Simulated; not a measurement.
Level of theory: DFT PBE, scalar-relativistic, plane waves, PAW. Settings: cutoff 420 eV, Γ-centred meshes spaced at most about 0.3 Å⁻¹, and about 0.25 Å⁻¹ or finer for metals (2π included), Gaussian smearing. Spin is collinear in cells that carry moments; the others ran without spin or lost their moments.

All energies are static (0 K, no zero-point motion).

Compare these two cells of ZrTiS3, each relaxed at this level.

A. (no moments)

```cif
data_structure
_symmetry_space_group_name_H-M 'Pm-3m'
_symmetry_Int_Tables_number 221
_cell_length_a 4.6071
_cell_length_b 4.6071
_cell_length_c 4.6071
_cell_angle_alpha 90.000
_cell_angle_beta 90.000
_cell_angle_gamma 90.000
_cell_volume 97.79
loop_
_atom_site_label
_atom_site_type_symbol
_atom_site_symmetry_multiplicity
_atom_site_Wyckoff_symbol
_atom_site_fract_x
_atom_site_fract_y
_atom_site_fract_z
_atom_site_occupancy
Zr1 Zr 1 b 0.50000 0.50000 0.50000 1
Ti1 Ti 1 a 0.00000 0.00000 0.00000 1
S1 S 3 d 0.00000 0.50000 0.00000 1
```

B. (parallel moments up to 1.0 μB)

```cif
data_structure
_symmetry_space_group_name_H-M 'Pm-3m'
_symmetry_Int_Tables_number 221
_cell_length_a 4.6234
_cell_length_b 4.6234
_cell_length_c 4.6234
_cell_angle_alpha 90.000
_cell_angle_beta 90.000
_cell_angle_gamma 90.000
_cell_volume 98.83
loop_
_atom_site_label
_atom_site_type_symbol
_atom_site_symmetry_multiplicity
_atom_site_Wyckoff_symbol
_atom_site_fract_x
_atom_site_fract_y
_atom_site_fract_z
_atom_site_occupancy
Ti1 Ti 1 b 0.50000 0.50000 0.50000 1
Zr1 Zr 1 a 0.00000 0.00000 0.00000 1
S1 S 3 c 0.00000 0.50000 0.50000 1
```

Question: Which magnetic state is lower, and by how much?

Answer: B is lower, by 13 meV/atom. The two are one arrangement of atoms in two magnetic states, so this is the energy between those states, with the strain that each brings. A has the cubic perovskite type, space group Pm-3m (No. 221), 19.6 Å³/atom and no gap on its mesh; B has the cubic perovskite type, space group Pm-3m (No. 221), 19.8 Å³/atom and no gap. Both come from invented guesses. Shaken at random and relaxed again, A falls into a cell with space group Ama2 (No. 40), 0.67 eV/atom lower and the lowest form computed, so it is a saddle point or a shallow minimum.

For metals, differences of a few meV/atom aren't resolved. The magnetic state reached may not be the lowest.
